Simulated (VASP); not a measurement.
# Mo (Im-3m) in VASP: further runs

The runs below take Mo through relaxation of cell and atoms, vibrations by finite differences, with PBE.

All numbers are computed with VASP 6.6.1; they aren't measurements. Logs are shortened: lines on timing, memory, paths and dates and some standing lists are left out, and cuts for length are marked.

## (1) The crystal as given

The structure is cubic, space group Im-3m (No. 229). The conventional cell has a = 3.147 Å, b = 3.147 Å, c = 3.147 Å, α = 90.00°, β = 90.00°, γ = 90.00°. Mo (site symmetry m-3m) has 8 Mo at 2.73 Å as nearest neighbours.

## (2) Relaxation of cell and atoms, PBE, target pressure 22 GPa, at which the enthalpy is minimised

Input file INCAR:

```
ALGO = Normal
EDIFF = 1E-7
EDIFFG = -0.002
ENCUT = 520
GGA = PE
IBRION = 2
ISIF = 3
ISMEAR = 0
LASPH = T
LCHARG = F
LREAL = F
LWAVE = F
NELM = 100
NSW = 80
PREC = Accurate
PSTRESS = 220.0
SIGMA = 0.1
```

Input file KPOINTS:

```
k-points
0
Gamma
  18 18 18
```

Input file POSCAR:

```
Mo
1.0
   -1.5734150000      1.5734150000      1.5734150000
    1.5734150000     -1.5734150000      1.5734150000
    1.5734150000      1.5734150000     -1.5734150000
Mo
1
Direct
    0.0000000000      0.0000000000      0.0000000000
```

Potentials or basis: VASP PAW PBE potentials, release 64 (Mo).

The run is started by

```bash
$ cat potpaw_PBE.64/Mo/POTCAR > POTCAR
$ mpirun -np 1 vasp_std > vasp.out
```

OUTCAR:

```text
EDIFF = 1E-7
   EDIFFG = -0.002
   ENCUT = 520
   GGA = PE
   IBRION = 2
   ISIF = 3
   ISMEAR = 0
   LASPH = T
   LREAL = F
   NELM = 100
   NSW = 80
   PREC = Accurate
   PSTRESS = 220.0

 ion  position               nearest neighbor table
   1  0.000  0.000  0.000-

  LATTYP: Found a body centered cubic cell.
 ALAT       =     3.1468300000

  Lattice vectors:

 A1 = (  -1.5734150000,   1.5734150000,   1.5734150000)
 A2 = (   1.5734150000,  -1.5734150000,   1.5734150000)
 A3 = (   1.5734150000,   1.5734150000,  -1.5734150000)

Analysis of symmetry for initial positions (statically):
=====================================================================
 Subroutine PRICEL returns:
 Original cell was already a primitive cell.

 Routine SETGRP: Setting up the symmetry group for a
 body centered cubic supercell.

 Subroutine GETGRP returns: Found 48 space group operations
 (whereof 48 operations were pure point group operations)
 out of a pool of 48 trial point group operations.

The static configuration has the point symmetry O_h .

Analysis of symmetry for dynamics (positions and initial velocities):
=====================================================================
 Subroutine PRICEL returns:
 Original cell was already a primitive cell.

 Routine SETGRP: Setting up the symmetry group for a
 body centered cubic supercell.

 Subroutine GETGRP returns: Found 48 space group operations
 (whereof 48 operations were pure point group operations)
 out of a pool of 48 trial point group operations.

The dynamic configuration has the point symmetry O_h .

 Subroutine INISYM returns: Found 48 space group operations
 (whereof 48 operations are pure point group operations),
 and found     1 'primitive' translations

----------------------------------------------------------------------------------------

                                     Primitive cell

  volume of cell :      15.5808

  direct lattice vectors                    reciprocal lattice vectors
    -1.573415000  1.573415000  1.573415000     0.000000000  0.317780115  0.317780115
     1.573415000 -1.573415000  1.573415000     0.317780115  0.000000000  0.317780115
     1.573415000  1.573415000 -1.573415000     0.317780115  0.317780115  0.000000000

  length of vectors
     2.725234721  2.725234721  2.725234721     0.449408949  0.449408949  0.449408949

  position of ions in fractional coordinates (direct lattice)
     0.000000000  0.000000000  0.000000000

  ion indices of the primitive-cell ions
   primitive index   ion index
                 1           1

----------------------------------------------------------------------------------------

 KPOINTS: k-points

Automatic generation of k-mesh.
 Grid dimensions read from file:
 generate k-points for:   18   18   18

 Generating k-lattice:

  Cartesian coordinates                     Fractional coordinates (reciprocal lattice)
     0.000000000  0.017654451  0.017654451     0.055555556  0.000000000  0.000000000
     0.017654451  0.000000000  0.017654451     0.000000000  0.055555556  0.000000000
     0.017654451  0.017654451  0.000000000     0.000000000  0.000000000  0.055555556

  Length of vectors
     0.024967164  0.024967164  0.024967164

  Shift w.r.t. Gamma in fractional coordinates (k-lattice)
     0.000000000  0.000000000  0.000000000

 Subroutine IBZKPT returns following result:
 ===========================================

 Found    195 irreducible k-points:

 Following reciprocal coordinates:
            Coordinates               Weight
  0.000000  0.000000  0.000000      1.000000
  0.055556  0.000000  0.000000     12.000000
  0.111111  0.000000  0.000000     12.000000
  0.166667  0.000000  0.000000     12.000000
  0.222222  0.000000  0.000000     12.000000
  0.277778  0.000000  0.000000     12.000000
[... 16 lines left out ...]
  0.333333  0.111111 -0.000000     48.000000
  0.388889  0.111111  0.000000     48.000000
 [... further k-points ...]
   k-points           NKPTS =    195   k-points in BZ     NKDIM =    195   number of bands    NBANDS=      7
   number of dos      NEDOS =    301   number of ions     NIONS =      1
   total plane-waves  NPLWV =   8000
   dimension x,y,z NGX =    20 NGY =   20 NGZ =   20
   dimension x,y,z NGXF=    40 NGYF=   40 NGZF=   40
   ions per type =               1
   NGX,Y,Z   is equivalent  to a cutoff of  12.20, 12.20, 12.20 a.u.
   NGXF,Y,Z  is equivalent  to a cutoff of  24.40, 24.40, 24.40 a.u.
 SYSTEM =  unknown system
   PREC   = accura    normal or accurate (medium, high low for compatibility)
   ISTART =      0    job   : 0-new  1-cont  2-samecut
   ICHARG =      2    charge: 1-file 2-atom 10-const
   ISPIN  =      1    spin polarized calculation?
   LNONCOLLINEAR =      F non collinear calculations
   LSORBIT =      F    spin-orbit coupling
   LASPH  =      T    aspherical Exc in radial PAW
   ENCUT  =  520.0 eV  38.22 Ry    6.18 a.u.   5.07  5.07  5.07*2*pi/ulx,y,z
   NELM   =    100;   NELMIN=  2; NELMDL= -5     # of ELM steps
   EDIFF  = 0.1E-06   stopping-criterion for ELM
   LREAL  =      F    real-space projection
   EDIFFG = -.2E-02   stopping-criterion for IOM
   NSW    =     80    number of steps for IOM
   IBRION =      2    ionic relax: 0-MD 1-quasi-New 2-CG
   NFREE  =      1    steps in history (QN), initial steepest desc. (CG)
   ISIF   =      3    stress and relaxation
   ISYM   =      2    0-nonsym 1-usesym 2-fastsym
   POTIM  = 0.5000    time-step for ionic-motion
   TEBEG  =    0.0;   TEEND  =   0.0 temperature during run
   PSTRESS=  220.0 pullay stress
   NELECT =       6.0000    total number of electrons
   NUPDOWN=      -1.0000    fix difference up-down
   EMIN   =  10.00;   EMAX   =-10.00  energy-range for DOS
   EFERMI =   0.00;   METHOD = LEGACY
   ISMEAR =     0;   SIGMA  =   0.10  broadening in eV -4-tet -1-fermi 0-gaus
   EFERMI_NEDOS =   21; number of points for ismear=-14 and -15
   IALGO  =     38    algorithm
   IMIX   =      4    mixing-type and parameters
     AMIX     =   0.40;   BMIX     =  1.00
     AMIX_MAG =   1.60;   BMIX_MAG =  1.00
  volume/ion in A,a.u.               =      15.58       105.14
  Fermi-wavevector in a.u.,A,eV,Ry     =   1.191046  2.250751 19.301105  1.418591
  Thomas-Fermi vector in A             =   2.327117
   LORBIT       =      0    0 simple, 1 ext, 2 COOP (PROOUT), +10 PAW based schemes
   GGA     = PE    functional components
   LHFCALC =     F    Hartree Fock is set to
   AEXX    =    0.0000 exact exchange contribution
   IVDW    =     0    specifies the selected vdW correction
   LEPSILON=     F    determine dielectric tensor
   LRPA    =     F    only Hartree local field effects (RPA)
 conjugate gradient relaxation of ions
 non-spin polarized calculation
 Gauss-broadening in eV      SIGMA  =   0.10
  energy-cutoff  :      520.00
  volume of cell :       15.58
 maximum number of plane-waves:       432
   NGX = 11   NGY = 11   NGZ = 11

--------------------------------------- Ionic step        1  -------------------------------------------

 number of electron       6.0000001 magnetization

 Free energy of the ion-electron system (eV)
  ---------------------------------------------------
  ext. energy  EPLUGINS =         0.00000000
  ---------------------------------------------------
  free energy    TOTEN  =       -10.94986431 eV

  energy without entropy =      -10.94714407  energy(sigma->0) =      -10.94850419

------------------------ aborting loop because EDIFF is reached ----------------------------------------

  FORCE on cell =-STRESS in cart. coord.  units (eV):
  Direction    XX          YY          ZZ          XY          YZ          ZX
  --------------------------------------------------------------------------------------
  -------------------------------------------------------------------------------------
  Total        0.0863660      0.0863660      0.0863660      0.0000000     -0.0000000      0.0000000
  in kB        8.8810305      8.8810305      8.8810305      0.0000000     -0.0000000      0.0000000
  external PRESSURE =    -211.1189695 kB  Pullay stress =     220.0000000 kB

 VOLUME and BASIS-vectors are now :
 -----------------------------------------------------------------------------
  energy-cutoff  :      520.00
  volume of cell :       15.58
      direct lattice vectors                 reciprocal lattice vectors
    -1.573415000  1.573415000  1.573415000     0.000000000  0.317780115  0.317780115
     1.573415000 -1.573415000  1.573415000     0.317780115  0.000000000  0.317780115
     1.573415000  1.573415000 -1.573415000     0.317780115  0.317780115  0.000000000
[... 7 lines left out ...]
  FREE ENERGIE OF THE ION-ELECTRON SYSTEM (eV)
  ---------------------------------------------------
  free  energy   TOTEN  =       -10.9498643132 eV

  energy  without entropy=      -10.9471440656  energy(sigma->0) =      -10.94850419

  enthalpy is  TOTEN    =        -8.8104152641 eV   P V=        2.1394490490

--------------------------------------- Ionic step        2  -------------------------------------------

 number of electron       6.0000000 magnetization

 E-fermi :  10.9350     XC(G=0): -14.8456

 val. band max:       10.9113768928   @ k =  -0.1667   0.2222   0.1111
 cond. band min:      10.9375529010   @ k =  -0.2778   0.3889   0.1667
 fundamental gap:      0.0261760081
 Fermi energy:        10.9349797119

 k-point     1 :       0.0000    0.0000    0.0000
  band No.  band energies     occupation
      1       2.7565      2.00000
      2       8.5396      2.00000
      3       8.5396      2.00000
      4       8.5396      2.00000
      5      12.9230      0.00000
      6      12.9230      0.00000
      7      28.2460      0.00000

 k-point     2 :       0.0556    0.0000    0.0000
  band No.  band energies     occupation
      1       2.9476      2.00000
      2       8.4149      2.00000
      3       8.5239      2.00000
      4       8.7434      2.00000
      5      12.7216      0.00000
      6      12.9260      0.00000
      7      28.4172      0.00000
[... 322 lines left out ...]
  FREE ENERGIE OF THE ION-ELECTRON SYSTEM (eV)
  ---------------------------------------------------
  free  energy   TOTEN  =       -10.8855184736 eV

  energy  without entropy=      -10.8834066585  energy(sigma->0) =      -10.88446257

  enthalpy is  TOTEN    =        -8.8807102544 eV   P V=        2.0048082192

--------------------------------------- Ionic step        5  -------------------------------------------

 number of electron       6.0000000 magnetization

 Free energy of the ion-electron system (eV)
  ---------------------------------------------------
  ext. energy  EPLUGINS =         0.00000000
  ---------------------------------------------------
  free energy    TOTEN  =       -10.88187304 eV

  energy without entropy =      -10.87977470  energy(sigma->0) =      -10.88082387

 E-fermi :   7.6636     XC(G=0): -13.4658

 val. band max:        7.6560378814   @ k =  -0.3889   0.4444   0.2778
 cond. band min:       7.7032427391   @ k =   0.3889   0.1111   0.0000
 fundamental gap:      0.0472048576
 Fermi energy:         7.6635916095

 k-point     1 :       0.0000    0.0000    0.0000
  band No.  band energies     occupation
      1       0.1576      2.00000
      2       6.0774      2.00000
      3       6.0774      2.00000
      4       6.0774      2.00000
      5       9.3621      0.00000
      6       9.3621      0.00000
      7      24.2894      0.00000

 k-point     2 :       0.0556    0.0000    0.0000
  band No.  band energies     occupation
      1       0.3007      2.00000
      2       5.9930      2.00000
      3       6.0661      2.00000
      4       6.2212      2.00000
      5       9.2373      0.00000
      6       9.3663      0.00000
      7      24.3975      0.00000
[... 242 lines left out ...]
 POSITION                                       TOTAL-FORCE (eV/Angst)
 -----------------------------------------------------------------------------------
     -0.00000      0.00000      0.00000         0.000000     -0.000000      0.000000
 -----------------------------------------------------------------------------------
    total drift:                                0.000000      0.000000      0.000000

  FREE ENERGIE OF THE ION-ELECTRON SYSTEM (eV)
  ---------------------------------------------------
  free  energy   TOTEN  =       -10.8818730432 eV

  energy  without entropy=      -10.8797746973  energy(sigma->0) =      -10.88082387

  enthalpy is  TOTEN    =        -8.8807695976 eV   P V=        2.0011034457

 reached required accuracy - stopping structural energy minimisation
```

Wall time 34 s (1 thread of Intel Xeon Platinum 8488C (Sapphire Rapids), shared host); peak memory 0.15 GiB.

What came out:

```yaml
Free_energy: -10.8819 eV
Relaxed_volume: 14.57 Å³/atom
Relaxed_cell: a = 2.665 Å, b = 2.665 Å, c = 2.665 Å, α = 109.47°, β = 109.47°, γ = 109.47°
Space_group_after_relaxing_to_0.05_Å: Im-3m (No. 229)
Energy_change_on_relaxing_the_enthalpy_is_what_falls: +68.0 meV/atom
Ionic_steps: 5
Pressure_after_relaxing: 22.0 GPa
Band_gap_on_the_k_mesh: none (metal or under the smearing width)
```

Step by step:
| step | energy change (eV) | largest force (eV/Å) | pressure (GPa) | volume (Å³) |
| --- | --- | --- | --- | --- |
| 1 | 0.0000 | 0.0000 | 0.89 | 15.58 |
| 2 | 1.6602 | 0.0000 | 162.56 | 11.39 |
| 3 | 0.0526 | 0.0000 | 19.07 | 14.69 |
| 4 | 0.0643 | 0.0000 | 21.34 | 14.60 |
| 5 | 0.0680 | 0.0000 | 22.00 | 14.57 |

Final structure:
```cif
data_structure
_symmetry_space_group_name_H-M 'P 1'
_symmetry_Int_Tables_number 1
_cell_length_a 2.6652
_cell_length_b 2.6652
_cell_length_c 2.6652
_cell_angle_alpha 109.471
_cell_angle_beta 109.471
_cell_angle_gamma 109.471
_cell_volume 14.57
loop_
_atom_site_label
_atom_site_type_symbol
_atom_site_fract_x
_atom_site_fract_y
_atom_site_fract_z
_atom_site_occupancy
Mo1 Mo 0.00000 0.00000 0.00000 1
```

Caveat: the cell is relaxed towards a set pressure, so the enthalpy falls and the energy may rise.

## (3) Relaxation of cell and atoms, PBE, target pressure 22 GPa, at which the enthalpy is minimised

This run uses another cell than the first one, of 14.57 Å³/atom, 0.935 times its volume.

INCAR is that of step 2.

KPOINTS is that of step 2.

Input file POSCAR:

```
Mo                                      
1.0
   -1.5387420306      1.5387420306      1.5387420306
    1.5387420306     -1.5387420306      1.5387420306
    1.5387420306      1.5387420306     -1.5387420306
  Mo            
     1
Direct
     0.0000000000000000    0.0000000000000000    0.0000000000000000
```

Potentials or basis: VASP PAW PBE potentials, release 64 (Mo).

The run is started by

```bash
$ cat potpaw_PBE.64/Mo/POTCAR > POTCAR
$ mpirun -np 1 vasp_std > vasp.out
```

Wall time 9.9 s (1 thread of Intel Xeon Platinum 8488C (Sapphire Rapids), shared host); peak memory 0.14 GiB.

It converged, with:

```yaml
Free_energy: -10.8814 eV
Pressure_after_relaxing: 22.0 GPa
Band_gap_on_the_k_mesh: none (metal or under the smearing width)
```

Final structure:
```xyz
1
Lattice="-1.5387 1.5387 1.5387 1.5387 -1.5387 1.5387 1.5387 1.5387 -1.5387" Properties=species:S:1:pos:R:3 pbc="T T T"
Mo    0.0000    0.0000    0.0000
```

Levels at points of the mesh, in eV from the Fermi level:
```
           k point  band 1  band 2  band 3  band 4  band 5  band 6
(0.00, 0.00, 0.00)   -7.51   -1.59   -1.59   -1.59    1.70    1.70
(0.50, 0.00, 0.00)   -5.82   -3.82    1.77    1.86    2.45    5.14
(0.50, 0.50, 0.50)   -6.06   -6.06    4.29    4.29    4.29    9.98
```

Caveat: the relaxation stopped at its first step, so nothing moved; the cell is relaxed towards a set pressure, so the enthalpy falls and the energy may rise.

## (4) Vibrations by finite differences, PBE

This run uses another cell than the first one, of 14.57 Å³/atom, 0.935 times its volume.

Input file INCAR:

```
SYSTEM = Mo
ALGO = Normal
EDIFF = 1E-8
ENCUT = 520
GGA = PE
IBRION = 6
ISIF = 3
ISMEAR = 0
LASPH = .True.
LCHARG = .False.
LREAL = .False.
LWAVE = .False.
NELM = 100
NFREE = 2
NSW = 1
POTIM = 0.015
PREC = Accurate
SIGMA = 0.1
```

Input file KPOINTS:

```
k-points
0
Gamma
  18 18 18
  0 0 0
```

POSCAR is that of step 3.

The run is started by

```bash
$ cat potpaw_PBE.64/Mo/POTCAR > POTCAR
$ mpirun -np 1 vasp_std > vasp.out
```

Run time: 6.5 min. Hardware: 1 thread of Intel Xeon Platinum 8488C (Sapphire Rapids), shared host; peak memory 0.4 GiB.

Results (log left out):

```
Elastic constants C11, C12, C44 : 631, 227, 133 GPa
Voigt bulk modulus              : 362 GPa
```

Elastic tensor in Voigt notation (GPa, in the Cartesian axes of the cell as first typed):
```
631 227 227   0   0   0
227 631 227   0   0   0
227 227 631   0   0   0
  0   0   0 133   0   0
  0   0   0   0 133   0
  0   0   0   0   0 133
```

Clamped-ion elastic tensor (GPa):
```
631 227 227   0   0   0
227 631 227   0   0   0
227 227 631   0   0   0
  0   0   0 133   0   0
  0   0   0   0 133   0
  0   0   0   0   0 133
```

Note on the elastic constants: the cell is under a pressure of 22.0 GPa, the mean of the first three numbers on OUTCAR's first "in kB" line. That line isn't among those quoted here. By convention, VASP's IBRION = 6 tables give the curvature of the energy in logarithmic strain, while the moduli and stability follow from the slopes of stress against strain. In a stressed cell the two differ by the pressure in the nine constants of the upper-left block (C11, C12, …, C33). So 22.0 GPa was added to those nine, and the others, such as C44, are unchanged. That makes C11 631 GPa in place of 609, and the Voigt bulk modulus 362 GPa in place of 340.

Caveat: elastic constants of metals need much finer meshes, so these are rough.
